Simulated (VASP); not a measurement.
# TaO2: single point with LDA+U

TaO2:

```
Ta O
1.0
     1.52804    0.88222    4.61985
    -1.52804    0.88222    4.61985
     0.00000   -1.76443    4.61985
Ta O
1 2
Cartesian
  0.0000 0.0000 0.0000
  0.0000 0.0000 3.4926
  0.0000 0.0000 10.3669
```

The cell was built by a generator and needn't be a form met in nature.

```
Program             : VASP 6.6.1
Task                : single point
Functional          : LDA
Potentials or basis : VASP PAW LDA potentials, release 64 (Ta_pv, O)
Cutoff              : 520 eV
k mesh              : 7 × 7 × 7
Occupations         : gaussian, width 0.05 eV
Spin                : collinear spin, zero start
Starting moments    : [0.0, 0.0, 0.0] μB
Hubbard terms       : Ta d U = 8 eV
```

```yaml
Pressure: 1.8 GPa
Largest_force: 0.219 eV/Å
Band_gap_on_the_k_mesh: none (metal or under the smearing width)
Net_moment: 0.00 μB per cell
Valence_electrons_inside_the_program's_atomic_spheres: Ta 8.57; O 5.03
```

Forces in eV/Å, atoms in the order of the input:
```
Ta   0.000  0.000  0.000
O    0.000  0.000  0.219
O    0.000  0.000 -0.219
```

Stress tensor (GPa, compression positive):
```
 4.50  0.00  0.00
 0.00  4.50  0.00
 0.00  0.00 -3.56
```

Levels at points of the mesh, in eV from the Fermi level:
Spin up:
```
           k point  band 7  band 8  band 9  band 10  band 11  band 12  band 13  band 14  band 15  band 16
(0.00, 0.00, 0.00)   -7.52   -7.52   -4.64    -4.64    -4.19     0.26     0.26     1.32     2.03     4.97
```
Spin down:
```csv
k point,band 7,band 8,band 9,band 10,band 11,band 12,band 13,band 14,band 15,band 16
"(0.00, 0.00, 0.00)",-7.52,-7.52,-4.64,-4.64,-4.19,0.26,0.26,1.32,2.03,4.97
```

Eigenvalues of the final occupation matrices:
```tsv
site	spin	trace	eigenvalues
site 1 d	1	1.00	0.15 0.20 0.20 0.22 0.22
site 1 d	2	1.00	0.15 0.20 0.20 0.22 0.22
```

It took 92 s on 1 thread of Intel(R) Xeon(R) Platinum 8488C (Sapphire Rapids), with other jobs on the host, peak memory 0.24 GiB.

Spin-orbit coupling is left out, which matters for the levels of Ta.
